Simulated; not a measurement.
Band table of ZrGe (rocksalt type)

```xyz
2
Lattice="0.0000 2.0992 2.0992 2.0992 0.0000 2.0992 2.0992 2.0992 0.0000" Properties=species:S:1:pos:R:3 pbc="T T T"
Zr    0.0000    0.0000    0.0000
Ge    2.0992    2.0992    2.0992
```

The cell comes from a relaxation on PAW files under the same functional, begun from a prototype that needn't be the stable phase.

All numbers are PBE results (scalar-relativistic) from the program, with a Γ-centred 12×12×12 k mesh, Fermi–Dirac smearing of 0.05 eV, no spin polarisation. Methods: LAPW: all electrons, basis error target 1 meV/atom.

This run: volume at 0.45 of the series' base cell.

The structure type is held throughout; the real material can change phase at far lower pressure.

Path points, in fractions of the reciprocal vectors: Γ (0.000, 0.000, 0.000), X (0.500, 0.000, 0.500), U (0.625, 0.250, 0.625), K (0.375, 0.375, 0.750), L (0.500, 0.500, 0.500), W (0.500, 0.250, 0.750). The distance column jumps between branches of the path. Levels in eV from the Fermi level; bands 21 to 30, counted from the lowest band of the run. The gap is zero, the pressure 431.8 GPa.

```
# k(1/Å) point b21 b22 b23 b24 b25 b26 b27 b28 b29 b30
0.000 Γ -25.40 -25.40 -12.74 -1.06 -1.06 -1.06 1.99 1.99 5.60 5.60
0.187 - -25.34 -25.04 -12.45 -1.37 -1.04 -1.04 0.57 2.07 5.90 5.90
0.374 - -25.24 -24.66 -11.66 -2.12 -1.66 -0.94 -0.94 2.30 6.75 6.75
0.561 - -25.20 -24.47 -10.66 -3.55 -2.98 -0.65 -0.65 2.66 7.93 7.93
0.748 - -25.22 -24.50 -10.06 -4.38 -3.79 -0.10 -0.10 3.13 9.08 9.08
0.935 - -25.31 -24.72 -10.40 -4.45 -3.71 0.74 0.74 3.67 9.55 9.55
1.122 - -25.43 -25.08 -11.12 -4.94 -2.27 1.83 1.83 4.20 8.85 8.85
1.310 - -25.53 -25.44 -11.66 -5.24 -0.94 3.04 3.04 4.60 7.56 7.56
1.497 X -25.58 -25.58 -11.85 -5.34 -0.39 3.76 3.76 4.75 6.76 6.76
1.563 - -25.58 -25.58 -11.82 -5.33 -0.43 3.32 3.72 5.21 6.73 6.82
1.629 - -25.57 -25.55 -11.73 -5.28 -0.55 2.62 3.61 5.98 6.62 6.96
1.695 - -25.49 -25.48 -11.58 -5.21 -0.74 1.91 3.46 6.45 6.81 7.20
1.761 - -25.42 -25.28 -11.38 -5.13 -0.97 1.22 3.27 6.21 7.50 7.66
1.827 - -25.35 -25.06 -11.13 -5.03 -1.24 0.55 3.09 5.93 7.85 8.53
1.893 - -25.29 -24.85 -10.85 -4.95 -1.53 -0.08 2.93 5.61 8.23 9.42
1.960 - -25.23 -24.64 -10.53 -4.89 -1.83 -0.67 2.85 5.26 8.64 10.31
2.026 U -25.19 -24.44 -10.18 -4.87 -2.13 -1.21 2.85 4.88 9.04 11.20
2.942 K -25.19 -24.44 -10.18 -4.87 -2.13 -1.21 2.85 4.88 9.04 11.20
3.141 - -25.10 -23.89 -9.04 -5.23 -2.94 -2.57 3.62 3.70 10.04 11.21
3.339 - -25.05 -23.51 -7.84 -6.10 -3.52 -3.41 2.54 5.29 9.81 10.15
3.537 - -25.05 -23.37 -7.73 -6.05 -3.76 -3.67 1.48 5.87 9.33 9.57
3.736 - -25.07 -23.49 -8.99 -4.62 -3.64 -3.31 0.58 4.26 8.25 8.91
3.934 - -25.12 -23.86 -10.33 -3.13 -3.06 -2.36 -0.13 2.60 7.26 7.87
4.133 - -25.19 -24.38 -11.54 -2.34 -1.70 -0.92 -0.64 1.58 6.47 6.90
4.331 - -25.30 -24.98 -12.42 -1.47 -1.09 -0.95 0.83 1.63 5.89 6.03
4.530 Γ -25.40 -25.40 -12.74 -1.06 -1.06 -1.06 1.99 1.99 5.60 5.60
4.692 - -25.17 -25.17 -12.52 -1.37 -1.02 -1.02 1.43 1.43 5.55 6.42
4.854 - -24.78 -24.78 -11.92 -2.11 -1.13 -1.13 0.69 0.69 5.32 8.15
5.016 - -24.39 -24.39 -11.06 -2.96 -1.82 -1.82 0.77 0.77 5.03 10.23
5.178 - -24.03 -24.03 -10.12 -3.71 -2.75 -2.75 1.44 1.44 4.83 12.50
5.340 - -23.73 -23.73 -9.28 -4.22 -3.58 -3.58 2.37 2.37 4.88 13.62
5.502 - -23.50 -23.50 -8.70 -4.44 -4.20 -4.20 3.41 3.41 5.25 11.96
5.664 - -23.36 -23.36 -8.43 -4.59 -4.59 -4.44 4.32 4.32 5.94 10.14
5.826 L -23.31 -23.31 -8.36 -4.72 -4.72 -4.41 4.72 4.72 6.46 9.22
5.958 - -23.40 -23.34 -8.21 -5.54 -4.62 -3.71 4.52 4.68 6.94 8.91
6.090 - -23.65 -23.44 -7.79 -6.49 -4.31 -3.12 4.34 4.52 7.99 8.32
6.222 - -24.00 -23.59 -7.38 -7.17 -3.82 -2.86 4.23 4.46 7.83 9.29
6.355 - -24.41 -23.79 -8.15 -6.44 -3.22 -2.87 3.89 4.83 7.59 10.71
6.487 - -24.81 -24.02 -8.76 -5.67 -3.04 -2.70 3.75 5.28 7.53 12.06
6.619 - -25.16 -24.23 -9.21 -4.89 -3.24 -2.54 4.13 5.69 7.53 11.04
6.752 - -25.40 -24.39 -9.48 -4.12 -3.38 -2.82 5.09 5.95 7.34 9.64
6.884 W -25.50 -24.45 -9.57 -3.43 -3.43 -3.36 6.04 6.04 6.78 9.06
6.977 - -25.50 -24.48 -9.71 -3.86 -3.14 -2.96 5.64 6.40 6.78 8.99
7.071 - -25.50 -24.57 -10.05 -4.25 -2.52 -2.47 5.22 6.68 6.77 8.79
7.164 - -25.52 -24.71 -10.49 -4.58 -1.97 -1.64 4.82 6.77 6.86 8.44
7.258 - -25.53 -24.90 -10.93 -4.85 -1.49 -0.58 4.46 6.77 6.94 7.93
7.352 - -25.55 -25.13 -11.32 -5.07 -1.06 0.58 4.16 6.77 6.92 7.26
7.445 - -25.57 -25.38 -11.61 -5.22 -0.70 1.78 3.94 6.43 6.77 6.86
7.539 - -25.57 -25.57 -11.79 -5.31 -0.47 2.96 3.80 5.47 6.77 6.79
7.632 X -25.58 -25.58 -11.85 -5.34 -0.39 3.76 3.76 4.75 6.76 6.76
```

Timing: the run behind this (2 atoms in its input) needed 25 s (wall time) on one thread of Arm Neoverse V2, with a peak memory of 0.43 GiB. Command: `dft run input.yaml --threads 1 --pin off --max-ram 2048MiB --backend cpu --events-out ev --progress --plain --runs-dir out`. The host was shared with other jobs. The program was a development build.
